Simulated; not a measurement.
An input:

```yaml
crystal:
  lattice:
    - [3.5591289069, 0.0, 0.0]
    - [-1.7795644535, 3.0822960488, 0.0]
    - [0.0, 0.0, 5.6992991682]
  atoms:
    - { symbol: Tb, position: [0.3333333333, 0.6666666667, 0.25], spin: 5.923 }
    - { symbol: Tb, position: [0.6666666667, 0.3333333333, 0.75], spin: 5.923 }
hamiltonian:
  xc: pbesol
  pseudopotentials:
    kind: paw
    paw:
      Tb: "pseudopotentials/Tb.paw"
basis:
  ecutwfc: 420
  fft_grid_basis: typed
kpoints:
  mp_grid: { grid: [14, 14, 8], shift: [0, 0, 0] }
magnetization:
  spin_polarized: true
scf:
  occupations: { method: fermi_dirac, width: 0.05 }
output:
  stress: true
```

Output

```
Warning: the record states the generating functional pbe (its physics header spells it `PBE`), which answers neither for hamiltonian.xc's functional nor for the pbesol family's — results may be inconsistent (PPs are generated against a specific XC)
Warning: where this run starts from atoms, the 4f shell of Tb (site 0, from 0) starts with a moment of 5.55 μB, by Hund's first rule and in the place of the 5.92 μB that the deck gives it, the electrons of either spin spread evenly over its orbitals. The first iterations hold it so, then one of them chooses the order of the orbitals in the run's own bands; that SCF has its whole band count from the start. From atoms the spins of two such shells start parallel, and a state with them opposed can lie lower; the other sense is tried behind the close alone, where the run goes by scf.lower_state_search: standard or full and nothing bars that. To start from spheres of the given moment, with no order chosen, type scf.initial_density.shell_occupations: []
Warning: where this run starts from atoms, the 4f shell of Tb (site 1, from 0) starts with a moment of 5.55 μB, by Hund's first rule and in the place of the 5.92 μB that the deck gives it, the electrons of either spin spread evenly over its orbitals. The first iterations hold it so, then one of them chooses the order of the orbitals in the run's own bands; that SCF has its whole band count from the start. From atoms the spins of two such shells start parallel, and a state with them opposed can lie lower; the other sense is tried behind the close alone, where the run goes by scf.lower_state_search: standard or full and nothing bars that. To start from spheres of the given moment, with no order chosen, type scf.initial_density.shell_occupations: []
Engine: dft, x86_64-unknown-linux-gnu
Pseudopotentials: kind: paw
Pseudopotential: Tb, paw, valence charge 19, recommended cutoff 420 eV (normal) 
Functional definition: PBEsol
  exchange = pbesol_x
  correlation = pbesol_c
Crystal: 2 atoms, lattice volume = 62.523 Å³
Basis set: ecut = 420 eV, 1213 PW (Γ)
Bands: 30, of which v1, the nominal top of the filled ones, is band 19 counted from 1 (18 counted from 0)
Symmetry: 24 space group operations
Space group: P63/mmc (ITA 194), of the structure as read, at distance tolerance 4.0e-5 Å
Magnetic group: BNS 194.263 (UNI 1493), of the structure as read, at distance tolerance 4.0e-5 Å
k-points: 120 of 1568
Non-local potential: Tb, projectors of the file, l = 0: 3, l = 1: 2, l = 2: 2, l = 3: 3
PAW form: soft (Blöchl's): semilocal exchange-correlation on the pseudo side does not see the compensation charge
PAW frozen core: Tb, regenerated for the run's functional, and the local potential with it (the file was generated under x = pbe(κ = 0.804, μ = 0.2195149727645171), c = pbe(β = 0.06672455060314922))
PAW one-centre angular grid: Tb, 590 points (default); XC on 64 Gauss nodes
Initial density: superposition of atomic densities (chi_scale 0.1, normalization cell)
Initial wavefunctions: pseudopotential atomic-orbital guess
Functional: x = pbesol(κ = 0.804, μ = 0.12345679012345678), c = pbesol(β = 0.046)
SCF iter   1: F=—  HF=-19676.914530 eV  |F-HF|=—  |Δ(HF+E_count)|=         —  Δρ=3.49e-2 (↑5.14e-3 ↓3.49e-2)  dr2=7.12e-1  dr2_m=1.73e-1  M=11.468 μB ∫|m|=11.471 μB  β_m=0.30  ethr=3.10e-3  ⟨swp⟩=5.6  Hψ=27802  notcnv=0  defer=63
spin=Collinear: Kerker preconditioning applied to the charge; magnetization (m = ρ↑ − ρ↓) channel mixes plain (no charge-response kernel on spin).
SCF iter   2: F=—  HF=-19675.901566 eV  |F-HF|=—  |Δ(HF+E_count)|=    1.01e0  Δρ=2.65e-2 (↑5.62e-3 ↓2.65e-2)  dr2=3.42e-1  dr2_m=1.32e-1  M=11.527 μB ∫|m|=11.529 μB  β_m=0.59  ethr=1.87e-3  ⟨swp⟩=3.2  Hψ=14280  notcnv=0  defer=6
SCF iter   3: F=—  HF=-19675.844487 eV  |F-HF|=—  |Δ(HF+E_count)|=   5.71e-2  Δρ=1.78e-2 (↑6.38e-3 ↓1.78e-2)  dr2=3.29e-1  dr2_m=2.05e-2  M=11.748 μB ∫|m|=11.751 μB  β_m=0.53  ethr=9.01e-4  ⟨swp⟩=3.5  Hψ=15099  notcnv=0  defer=6
SCF iter   4: F=—  HF=-19674.310670 eV  |F-HF|=—  |Δ(HF+E_count)|=    1.53e0  Δρ=3.64e-3 (↑2.14e-3 ↓3.64e-3)  dr2=1.39e-2  dr2_m=2.80e-3  M=11.871 μB ∫|m|=11.872 μB  β_m=0.77  ethr=8.66e-4  ⟨swp⟩=3.0  Hψ=16817  notcnv=0  defer=9
SCF iter   5: F=—  HF=-19674.137680 eV  |F-HF|=—  |Δ(HF+E_count)|=   1.73e-1  Δρ=1.25e-3 (↑1.07e-3 ↓1.25e-3)  dr2=8.95e-4  dr2_m=5.73e-4  M=11.959 μB ∫|m|=11.959 μB  β_m=0.88  ethr=3.65e-5  ⟨swp⟩=2.9  Hψ=16549  notcnv=0  defer=18
SCF iter   6: F=—  HF=-19674.131475 eV  |F-HF|=—  |Δ(HF+E_count)|=         —  Δρ=8.61e-3 (↑1.82e-4 ↓8.61e-3)  dr2=7.21e-3  dr2_m=1.06e-2  M=12.000 μB ∫|m|=12.001 μB  β_m=0.88  ethr=2.35e-6  ⟨swp⟩=2.5  Hψ=13808  notcnv=0  defer=18
Mixer restart at iter 6: flushing history
iteration 6: the lowest order of the open f orbitals that was found in this iteration's bands is taken; no other order was found there
SCF iter   7: F=—  HF=-19674.236940 eV  |F-HF|=—  |Δ(HF+E_count)|=         —  Δρ=1.52e-3 (↑7.41e-4 ↓1.52e-3)  dr2=1.09e-3  dr2_m=2.03e-4  M=12.010 μB ∫|m|=12.010 μB  β_m=0.88  ethr=2.35e-6  ⟨swp⟩=2.5  Hψ=15624  notcnv=0  defer=25
Mixer restart at iter 7: flushing history
SCF iter   8: F=—  HF=-19674.240052 eV  |F-HF|=—  |Δ(HF+E_count)|=         —  Δρ=1.62e-3 (↑7.57e-4 ↓1.62e-3)  dr2=2.23e-3  dr2_m=1.43e-4  M=12.003 μB ∫|m|=12.003 μB  β_m=0.88  ethr=2.35e-6  ⟨swp⟩=2.0  Hψ=15229  notcnv=0  defer=25
Mixer restart at iter 8: flushing history
SCF iter   9: F=—  HF=-19674.242713 eV  |F-HF|=—  |Δ(HF+E_count)|=   2.66e-3  Δρ=1.45e-3 (↑1.45e-3 ↓8.91e-4)  dr2=2.26e-3  dr2_m=7.34e-5  M=12.003 μB ∫|m|=12.003 μB  β_m=0.62  ethr=2.35e-6  ⟨swp⟩=3.4  Hψ=18869  notcnv=0  defer=35
SCF iter  10: F=—  HF=-19674.239871 eV  |F-HF|=—  |Δ(HF+E_count)|=   2.84e-3  Δρ=6.05e-4 (↑1.07e-4 ↓6.05e-4)  dr2=1.06e-4  dr2_m=6.51e-5  M=12.000 μB ∫|m|=12.000 μB  β_m=0.63  ethr=2.35e-6  ⟨swp⟩=2.0  Hψ=15298  notcnv=0  defer=34
SCF iter  11: F=—  HF=-19674.240215 eV  |F-HF|=—  |Δ(HF+E_count)|=   3.44e-4  Δρ=2.20e-4 (↑8.88e-5 ↓2.20e-4)  dr2=2.25e-5  dr2_m=1.19e-5  M=11.994 μB ∫|m|=11.994 μB  β_m=0.92  ethr=2.79e-7  ⟨swp⟩=2.0  Hψ=13123  notcnv=0  defer=35
SCF iter  12: F=—  HF=-19674.240253 eV  |F-HF|=—  |Δ(HF+E_count)|=   3.80e-5  Δρ=6.58e-5 (↑2.14e-5 ↓6.58e-5)  dr2=3.53e-6  dr2_m=6.75e-7  M=11.990 μB ∫|m|=11.990 μB  β_m=0.96  ethr=5.93e-8  ⟨swp⟩=2.0  Hψ=12274  notcnv=0  defer=35
SCF iter  13: F=—  HF=-19674.240256 eV  |F-HF|=—  |Δ(HF+E_count)|=   2.65e-6  Δρ=1.19e-5 (↑7.99e-6 ↓1.19e-5)  dr2=1.00e-7  dr2_m=3.24e-8  M=11.988 μB ∫|m|=11.989 μB  β_m=0.98  ethr=9.30e-9  ⟨swp⟩=2.0  Hψ=12512  notcnv=0  defer=35
SCF iter  14: F=—  HF=-19674.240256 eV  |F-HF|=—  |Δ(HF+E_count)|=   2.51e-7  Δρ=5.05e-6 (↑3.46e-6 ↓5.05e-6)  dr2=8.89e-9  dr2_m=7.41e-9  M=11.988 μB ∫|m|=11.988 μB  β_m=0.99  ethr=2.64e-10  ⟨swp⟩=2.4  Hψ=13085  notcnv=0  defer=35
SCF iter  15: F=—  HF=-19674.240256 eV  |F-HF|=—  |Δ(HF+E_count)|=   6.38e-8  Δρ=2.01e-6 (↑1.69e-6 ↓2.01e-6)  dr2=1.48e-9  dr2_m=1.36e-9  M=11.987 μB ∫|m|=11.987 μB  β_m=0.99  ethr=2.34e-11  ⟨swp⟩=2.5  Hψ=13202  notcnv=0  defer=35
SCF iter  16: F=-19674.240256 eV  HF=-19674.240256 eV  |F-HF|=5.32e-9  |Δ(HF+E_count)|=   1.23e-8  Δρ=3.61e-6 (↑2.03e-7 ↓3.61e-6)  dr2=6.53e-9  dr2_m=1.77e-9  M=11.987 μB ∫|m|=11.987 μB  ethr=3.90e-12  ⟨swp⟩=2.0  Hψ=24623  notcnv=0
SCF 1 converged in 16 iterations: F = -19674.240256 eV  dr2 = 6.53e-9
SCF converged after 16 iterations
Magnetization: 11.9871 μB (24.9936 up, 13.0064 down)
Absolute magnetization: 11.9873 μB (∫|ρ↑−ρ↓|, with the PAW one-centre terms)
Spin contamination: 0.1493 ħ² per cell (⟨S²⟩ above its minimum at these occupations)
Per-site moments (μB) at R_I (Å): [(5.929310939559878, 1.4492181717808876), (5.929310939559878, 1.4492181717808876)]
Free energy (F): -19674.240256 eV
Harris-Foulkes:  -19674.240256 eV  (|F-HF|=5.32e-9)
Internal energy: -19674.124729 eV  (E = F + TS)
E sigma→0 (E₀):  -19674.182493 eV
Entropy (-TS):   -0.115527 eV (-57.763 meV/atom)
Fermi energy:    12.542671 eV
--- Per-component energies (eV) ---
  E_band       = -28.561872
  E_kinetic    = 706.585261
  E_local      = -5617.206119  (includes V_loc(G=0)·N_el)
  E_nonlocal   = 1334.566926
  E_hartree    = 2262.060672
  E_xc         = -375.234817
  E_vxc        = -408.295412  (∫ρ·V_xc dr)
  E_paw        = -13220.766295  (= ΣΔE_a)
  E_vpaw       = -568.341362  (= ΣTr[D̂ρ^β])
  E_aug_tail   = -0.000009  (compensation charges beyond the density's cutoff)
  E_ewald      = -4765.606620
  E_core_change = 1.476272  (= ΣΔE_core)
  E_smearing   = -0.115527  (= −TS)
  E_closure    = -0.000000  (closes the sum)
  Σ components = -19674.240256   (vs F -19674.240256, Δ=0.00e0)
--- Stress (GPa, compression-positive) ---
       -2.138689       0.000000       0.000000
        0.000000      -2.138689       0.000000
        0.000000       0.000000      -2.214749
  P = ⅓ Tr σ = -2.1640 GPa (-21.640 kbar)
```

The f occupation was not exhaustively searched.

The PBEsol equation of state behind this (2 atoms in its input) took 26 s of wall time on 4 threads (processor not recorded). The program was a development build.
